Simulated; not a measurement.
Input

```yaml
crystal:
  lattice:
    - [4.2827078151, 0.0, 0.0]
    - [-2.1413539076, 3.7089337649, 0.0]
    - [0.0, 0.0, 2.6810444939]
  atoms:
    - { symbol: Re, position: [0.0, 1.0, 1.0] }
    - { symbol: Re, position: [0.3333333333, 0.6666666667, 0.5] }
    - { symbol: Re, position: [0.6666666667, 0.3333333333, 0.5] }
hamiltonian:
  xc: pbesol
  pseudopotentials:
    kind: paw
    paw:
      Re: "pseudopotentials/Re.paw"
basis:
  ecutwfc: 420
  fft_grid_basis: typed
kpoints:
  mp_grid: { grid: [10, 10, 13], shift: [0, 0, 0] }
magnetization:
  spin_polarized: false
scf:
  occupations: { method: fermi_dirac, width: 0.1 }
  lower_state_search: "off"
output:
  stress: true
```

and its output:

```
Warning: the record states the generating functional pbe (its physics header spells it `PBE`), which answers neither for hamiltonian.xc's functional nor for the pbesol family's — results may be inconsistent (PPs are generated against a specific XC)
Engine: dft, aarch64-unknown-linux-gnu
Pseudopotentials: kind: paw
Pseudopotential: Re, paw, valence charge 15, recommended cutoff 420 eV (normal) 
Functional definition: PBEsol
  exchange = pbesol_x
  correlation = pbesol_c
Crystal: 3 atoms, lattice volume = 42.586 Å³
Basis set: ecut = 420 eV, 843 PW (Γ)
Bands: 27, of which v1, the nominal top of the filled ones, is band 23 counted from 1 (22 counted from 0)
Symmetry: 24 space group operations
Space group: P6/mmm (ITA 191), of the structure as read, at distance tolerance 3.5e-5 Å
k-points: 98 of 1300
Non-local potential: Re, projectors of the file, l = 0: 3, l = 1: 2, l = 2: 2, l = 3: 1
PAW form: soft (Blöchl's): semilocal exchange-correlation on the pseudo side does not see the compensation charge
PAW frozen core: Re, regenerated for the run's functional, and the local potential with it (the file was generated under x = pbe(κ = 0.804, μ = 0.2195149727645171), c = pbe(β = 0.06672455060314922))
PAW one-centre angular grid: Re, 590 points (default); XC on 64 Gauss nodes
Initial density: superposition of atomic densities (neutral atoms: chi_scale 0, normalization atom), corrected by the library's trained network
Initial wavefunctions: pseudopotential atomic-orbital guess
Functional: x = pbesol(κ = 0.804, μ = 0.12345679012345678), c = pbesol(β = 0.046)
SCF iter   1: F=—  HF=-32211.132843 eV  |F-HF|=—  |Δ(HF+E_count)|=         —  Δρ=1.13e-2  dr2=6.29e-2  ethr=1.77e-3  ⟨swp⟩=5.1  Hψ=10180  notcnv=0
SCF iter   2: F=—  HF=-32211.131875 eV  |F-HF|=—  |Δ(HF+E_count)|=   9.68e-4  Δρ=7.31e-3  dr2=3.27e-2  ethr=1.40e-4  ⟨swp⟩=1.0  Hψ=3430  notcnv=0
SCF iter   3: F=—  HF=-32211.128859 eV  |F-HF|=—  |Δ(HF+E_count)|=   3.02e-3  Δρ=7.61e-4  dr2=8.05e-5  ethr=7.27e-5  ⟨swp⟩=2.0  Hψ=3034  notcnv=0
SCF iter   4: F=—  HF=-32211.128831 eV  |F-HF|=—  |Δ(HF+E_count)|=   2.82e-5  Δρ=1.29e-4  dr2=1.35e-5  ethr=1.79e-7  ⟨swp⟩=2.0  Hψ=3717  notcnv=0
iter 5 did not close the SCF: its close was put off for the readings that it lacked (scf_convergence_deferred on its scf_iter line)
SCF iter   5: F=-32211.128827 eV  HF=-32211.128827 eV  |F-HF|=5.18e-9  |Δ(HF+E_count)|=   3.66e-6  Δρ=2.33e-5  dr2=7.39e-8  ethr=3.00e-8  ⟨swp⟩=2.0  Hψ=3687  notcnv=0
SCF iter   6: F=-32211.128827 eV  HF=-32211.128827 eV  |F-HF|=6.62e-10  |Δ(HF+E_count)|=  4.44e-10  Δρ=5.70e-6  dr2=4.86e-9  ethr=1.64e-10  ⟨swp⟩=2.0  Hψ=9293  notcnv=0
SCF 1 converged in 6 iterations: F = -32211.128827 eV  dr2 = 4.86e-9
SCF converged after 6 iterations
Free energy (F): -32211.128827 eV
Harris-Foulkes:  -32211.128827 eV  (|F-HF|=6.62e-10)
Internal energy: -32211.064306 eV  (E = F + TS)
E sigma→0 (E₀):  -32211.096567 eV
Entropy (-TS):   -0.064521 eV (-21.507 meV/atom)
Fermi energy:    24.892098 eV
--- Per-component energies (eV) ---
  E_band       = -177.762097
  E_kinetic    = 1634.517159
  E_local      = -2215.179387  (includes V_loc(G=0)·N_el)
  E_nonlocal   = 153.419860
  E_hartree    = 801.896850
  E_xc         = -1207.054071
  E_vxc        = -916.400327  (∫ρ·V_xc dr)
  E_paw        = -25593.727132  (= ΣΔE_a)
  E_vpaw       = -437.912693  (= ΣTr[D̂ρ^β])
  E_aug_tail   = -0.000221  (compensation charges beyond the density's cutoff)
  E_ewald      = -5785.637147
  E_core_change = 0.699785  (= ΣΔE_core)
  E_smearing   = -0.064521  (= −TS)
  E_closure    = 0.000000  (closes the sum)
  Σ components = -32211.128827   (vs F -32211.128827, Δ=0.00e0)
--- Stress (GPa, compression-positive) ---
       17.374157       0.000000       0.000000
        0.000000      17.374157       0.000000
        0.000000       0.000000      15.328336
  P = ⅓ Tr σ = 16.6922 GPa (166.922 kbar)
```

Cost: the PBEsol equation of state behind this (3 atoms in its input) took 2.7 s of wall time on 2 threads of Arm Neoverse V1. The host was shared, so the time is rough. The program was a development build.
